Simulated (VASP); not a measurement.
The system is Al2O3.

```
CELL_PARAMETERS angstrom
2.74819 0.00000 4.33100
-1.37409 2.38000 4.33100
-1.37409 -2.38000 4.33100
ATOMIC_POSITIONS crystal
Al 0.35220 0.35220 0.35220
Al 0.14780 0.14780 0.14780
Al 0.64780 0.64780 0.64780
Al 0.85220 0.85220 0.85220
O 0.55630 0.94370 0.25000
O 0.94370 0.25000 0.55630
O 0.25000 0.55630 0.94370
O 0.44370 0.05630 0.75000
O 0.05630 0.75000 0.44370
O 0.75000 0.44370 0.05630
```

The cell was built by a generator and needn't be a form met in nature.

Base run:

```yaml
Program: VASP 6.6.1
Functional: TB-mBJ
Potentials_or_basis: VASP PAW PBE potentials, release 64 (Al, O)
Cutoff: 520 eV
k_mesh: 4 × 4 × 4
Occupations: fermi-dirac, width 0.05 eV
Spin: no spin polarisation
```

Its results: band gap on the k mesh 7.95 eV, direct.

Task: After a change of settings the same cell gave: band gap on the k mesh 7.09 eV, direct. Which change was it?
A. functional from TB-mBJ to PBEsol; further incar settings from ALGO = Normal; EDIFF = 1e-07 to ALGO = Fast; EDIFF = 1e-07
B. functional from TB-mBJ to PBEsol; further incar settings from ALGO = Normal; EDIFF = 1e-07 to ALGO = Fast; EDIFF = 1e-08
C. functional from TB-mBJ to SCAN

Result: C.

Runs at the PBE level aren't shown here.

Cost: 5 timed runs behind this (inputs of 10 atoms) needed 28 s to 3.4 min of wall time each (median 2.2 min), on one MPI rank of Intel Xeon 6975P-C (Granite Rapids). Among them: PBEsol single point, 28 s; SCAN single point, 1.9 min; TB-mBJ single point, 2.4 min. The times give a sense of scale, and aren't a controlled comparison. The hosts were shared, so the times are rough.
